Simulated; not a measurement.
## Two states of VF2

```yaml
crystal:
  lattice:
    - [4.96209, 0.00000, 0.00000]
    - [0.00000, 4.96209, 0.00000]
    - [0.00000, 0.00000, 3.26184]
  atoms:
    - { symbol: V, position: [0.00000, 0.00000, 0.00000] }
    - { symbol: V, position: [0.50000, 0.50000, 0.50000] }
    - { symbol: F, position: [0.30400, 0.30400, 0.00000] }
    - { symbol: F, position: [0.69600, 0.69600, 0.00000] }
    - { symbol: F, position: [0.80400, 0.19600, 0.50000] }
    - { symbol: F, position: [0.19600, 0.80400, 0.50000] }
```

The numbers come from plane-wave PAW DFT: PBE, 420 eV, 5×5×7 Γ-centred k points, fermi-dirac occupations (width 0.1 eV). Nothing was relaxed.

State A: V1 up, V2 up (collinear spin). State B: V1 up, V2 down (collinear spin).

Q: Which state is lower, and how do they differ?

A: State A is lower by 0.9 meV an atom at zero smearing.

```
state  free energy (meV/atom)  largest moment in a small sphere (μB)  net moment (μB/cell)  gap on mesh (eV)  pressure (GPa)  largest force (eV/Å)
    A                     0.0                                   2.30                  6.00              0.72            -4.0                  0.09
    B                     1.1                                   2.27                  0.00              1.28            -4.2                  0.12
```

Origin: a known structure type with other elements, at an estimated volume, so it need not be a known compound. Caveats: an odd or shifted mesh can miss the band edges, so this level's true gap may be smaller.

Of two timed runs behind this (inputs of 6 atoms), the shorter needed 59 s of wall time and the longer 61 s, on one thread (processor not recorded). Launch command: `dft run input.yaml --threads 1 --pin off --max-ram 2560MiB --backend cpu --events-out ev --progress --plain --runs-dir out`. The program was a development build.
